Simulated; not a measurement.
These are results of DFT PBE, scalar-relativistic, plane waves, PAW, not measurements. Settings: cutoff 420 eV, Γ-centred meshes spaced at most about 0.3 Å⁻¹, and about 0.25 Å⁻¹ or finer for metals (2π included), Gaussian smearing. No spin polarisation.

All energies are static (0 K, no zero-point motion).

Compare these two cells of Zr₂F₃, each relaxed at this level.

1.

Space group R-3m:H (No. 166). a = 7.079 Å, b = 7.079 Å, c = 6.040 Å, α = 90.00°, β = 90.00°, γ = 120.00°
```json
{"atom": "Zr", "site": "6c", "symmetry": "3m", "x": "0.0000", "y": "0.0000", "z": "0.7352"}
{"atom": "F", "site": "9d", "symmetry": ".2/m", "x": "0.8333", "y": "0.6667", "z": "0.1667"}
```

2.

Space group R32:H (No. 155). a = 5.855 Å, b = 5.855 Å, c = 7.040 Å, α = 90.00°, β = 90.00°, γ = 120.00°
| atom | site | symmetry | x | y | z |
| --- | --- | --- | --- | --- | --- |
| Zr | 6c | 3. | 0.0000 | 0.0000 | 0.2692 |
| F | 9d | .2 | 0.6667 | 0.5831 | 0.3333 |

Question: Which form is favoured at zero pressure, and by what margin per atom?

Answer: Cell 2 is lower, by 59 meV/atom. Cell 1 has space group R-3m (No. 166), 17.5 Å³/atom and no gap on its mesh; cell 2 has space group R32 (No. 155), 13.9 Å³/atom and no gap. Counting F atoms around Zr (those within 1.25 times the shortest such distance or 1.15 times the sum of covalent radii, 1.27 where that leaves under three), cell 1 has Zr 3 and cell 2 has Zr 6. The denser one is the lower, and pressure would at first widen the difference. Both come from invented guesses. The lowest form computed isn't among them: it has space group P-3m1 (No. 164), 15.4 Å³/atom and lies 168 meV/atom below the best shown.

In R-3m, R32 an odd number of electrons in the primitive cell allows no gap without spin; a larger cell or a magnetic state could open one. A magnetic state wasn't ruled out in cells without spin, among them R-3m, R32. Cells relaxed within their symmetry can be saddle points. Some types were kept out of the candidates beforehand, so the set may lack a known form.
